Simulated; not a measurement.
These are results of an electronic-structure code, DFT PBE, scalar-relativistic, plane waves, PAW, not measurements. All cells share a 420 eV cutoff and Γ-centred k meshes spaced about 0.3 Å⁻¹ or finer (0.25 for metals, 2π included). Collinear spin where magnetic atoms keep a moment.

Relaxed structures of MnSiO, with energies over the first row. Coordination counts O atoms around Mn and Si (those within 1.25 times the shortest such distance or 1.15 times the sum of covalent radii).

```tsv
#	form	sites	V (Å³/atom)	coordination	ΔE (meV/atom)	moments
1	Pmmn	Mn 2a; Si 2b; O 2b	11.8	Mn 2, Si 1	0	ferromagnetic moments up to 2.4 μB
2	P4mm	Mn 1b; Si 1a; O 1a	11.2	Mn 4, Si 1	23	ferromagnetic moments up to 2.7 μB
```

A further structure, relaxed alike (ferromagnetic moments up to 2.8 μB):

```
Mn Si O
1.0
     3.00476    0.00000    0.00000
    -1.50238    2.60220    0.00000
     0.00000    0.00000    9.08642
Mn Si O
2 2 2
Direct
  0.00000 0.00000 0.98628
  0.00000 0.00000 0.48628
  0.33333 0.66667 0.16237
  0.66667 0.33333 0.66237
  0.33333 0.66667 0.34539
  0.66667 0.33333 0.84539
```

Problem. Where does it fall in the ranking, and at what energy?

Solution. It is the lowest, 56 meV/atom below row 1, with space group P6_3mc (No. 186) and 11.8 Å³/atom. Counting O atoms around Mn and Si, this cell has Mn 3, Si 1 and row 1 has Mn 2, Si 1. Mn has 3 O at 2.16 Å and 3 Si at 2.36 Å; around Si lie 1 O at 1.66 Å and 3 Mn at 2.36 Å; O has 1 Si at 1.66 Å and 3 Mn at 2.16 Å.

For metals, differences of a few meV/atom aren't resolved. No Hubbard U is applied to the 3d shell of Mn. The magnetic state reached may not be the lowest. Cells relaxed within their symmetry can be saddle points. Some candidate types were left out of the draw beforehand, so a known form may be missing.

Wall time of the runs, where recorded: PBE cell relaxation (3 runs, 3 to 6 atoms), 1.9 to 5.5 min each on one thread; PBE phonon run, 19 min on 3 threads. They ran on Intel Xeon at 2.7 GHz. Launch command of the longest: `dft run input.yaml --threads 3 --pin off --max-ram 7680MiB --backend cpu --events-out ev --progress --plain --runs-dir out`. This isn't a like-for-like benchmark. The hosts were shared with other jobs. The program was a development build.
